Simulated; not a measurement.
**NbVTe₄: which spin order is lowest?**

The calculation used DFT PBE, scalar-relativistic, plane waves, PAW. Cutoff 420 eV, Γ-centred meshes of about 0.25 Å⁻¹ or finer for metals and 0.3 Å⁻¹ for insulators (2π included), Gaussian smearing. Collinear spin where magnetic atoms keep a moment.

The cell below was relaxed from parallel moments. Cell and atoms were then relaxed again from each of the other starts listed; signs follow the order of the atoms, and wave vectors are in units of this cell's reciprocal vectors.

```
Nb V Te
1.0
     3.65304    0.00000    0.00000
    -1.82652    3.16362    0.00000
     0.00000    0.00000   14.59118
Nb V Te
1 1 4
Direct
  0.66667 0.33333 0.00000
  0.00000 0.00000 0.50000
  0.66667 0.33333 0.38117
  0.66667 0.33333 0.61883
  0.00000 0.00000 0.12720
  0.00000 0.00000 0.87280
```

A. cell doubled with wave vector (0, 0, ½), moments reversed in the second half
B. no spin polarisation
C. parallel moments

Question: Which order is lowest, and what are the energies and moments?

Answer: A (opposed moments up to 1.0 μB) is level with C within the noise.

| start | ends with | ΔE (meV/atom) | largest site moment (μB) | net moment (μB/atom) | V (Å³/atom) | gap on mesh (eV) | group |
| --- | --- | --- | --- | --- | --- | --- | --- |
| A | opposed | 0 | 1.02 | 0.00 | 28.10 | 0.00 | P-6m2 |
| C | ferromagnetic | 0 | 1.02 | 0.19 | 28.10 | 0.00 | P-6m2 |
| B | no moments | 17 | 0.00 | 0.00 | 27.37 | 0.00 | P-6m2 |

Only these collinear orders were computed (1 further start didn't finish or ended in doubt).

For metals, differences of a few meV/atom aren't resolved. Weakly bound directions are ill-defined at this level, which has no dispersion term. These runs have no spin–orbit coupling, which can matter for Te.

Timing: 3 of the runs behind this (PBE cell relaxation; inputs of 6 to 12 atoms) needed 2.4 to 10 min of wall time each, on one thread of AMD EPYC 9R45 (Zen 5). Launch command: `dft run input.yaml --threads 1 --pin off --max-ram 2560MiB --backend cpu --events-out ev --progress --plain --runs-dir out`. The hosts were shared, and the program was a development build.
